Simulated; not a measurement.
Theory: DFT PBE, scalar-relativistic, plane waves, PAW. All cells share a 420 eV cutoff and Γ-centred k meshes spaced at most about 0.3 Å⁻¹ (about 0.25 or finer for metals, 2π included). No spin polarisation.

Each guess is relaxed in cell and atoms at zero pressure, on a coarse mesh first where it starts far from rest and then on a converged one. The steps can't lower the symmetry of the start, but it can rise. Energies are static (0 K, no zero-point motion).

Two unrelaxed guesses for Ge3Pt:

A.

```yaml
crystal:
  lattice:
    - [3.54207, 0.00000, 0.00000]
    - [0.00000, 3.54207, 0.00000]
    - [0.00000, 0.00000, 7.22473]
  atoms:
    - { symbol: Ge, position: [0.00000, 0.00000, 0.65094] }
    - { symbol: Ge, position: [0.00000, 0.00000, 0.34906] }
    - { symbol: Ge, position: [0.50000, 0.50000, 0.00000] }
    - { symbol: Pt, position: [0.00000, 0.00000, 0.00000] }
```

B.

```yaml
crystal:
  lattice:
    - [4.61992, 0.00000, 0.00000]
    - [0.00000, 4.61992, 0.00000]
    - [0.00000, 0.00000, 4.61992]
  atoms:
    - { symbol: Ge, position: [0.50000, 0.50000, 0.00000] }
    - { symbol: Ge, position: [0.50000, 0.00000, 0.50000] }
    - { symbol: Ge, position: [0.00000, 0.50000, 0.50000] }
    - { symbol: Pt, position: [0.00000, 0.00000, 0.00000] }
```

Question: Where do they end, and which end is lower?

Answer: B ends lower, by 224 meV/atom. A: P4/mmm at 22.7 Å³/atom → P4/mmm at 23.7 Å³/atom; B: Pm-3m at 24.7 Å³/atom → Pm-3m (Cu3Au (L1_2) type) at 17.8 Å³/atom. Counting Ge atoms around Pt (those within 1.25 times the shortest such distance or 1.15 times the sum of covalent radii, 1.27 where that leaves under three), the end of A has Pt 6 and the end of B has Pt 12. The end of A holds Ge–Ge pairs (shortest 2.52 Å); in the end of B the shortest Ge–Ge distance is 2.93 Å, near bonding range too. End of A. Conventional cell: a = 3.506 Å, c = 7.726 Å. Ge on a site of symmetry 4mm has 1 Ge at 2.52 Å and 1 Pt at 2.60 Å; Ge on a site of symmetry 4/mmm has 4 Pt at 2.48 Å; Pt is surrounded by 6 Ge at 2.48–2.60 Å. End of B. Conventional cell: a = 4.148 Å. Ge has 4 Pt at 2.93 Å and 8 Ge at 2.93 Å; around Pt lie 12 Ge at 2.93 Å.

Ends held by symmetry can be saddle points. Neither end is the lowest form computed: that has space group R-3m (No. 166) and lies 163 meV/atom below the better end. Even the lowest of the cells shown lies +0.13 eV/atom against the elements. Spin–orbit coupling, which can matter for Pt, is left out. Some types were kept out of the candidates beforehand, so the set may lack a known form.
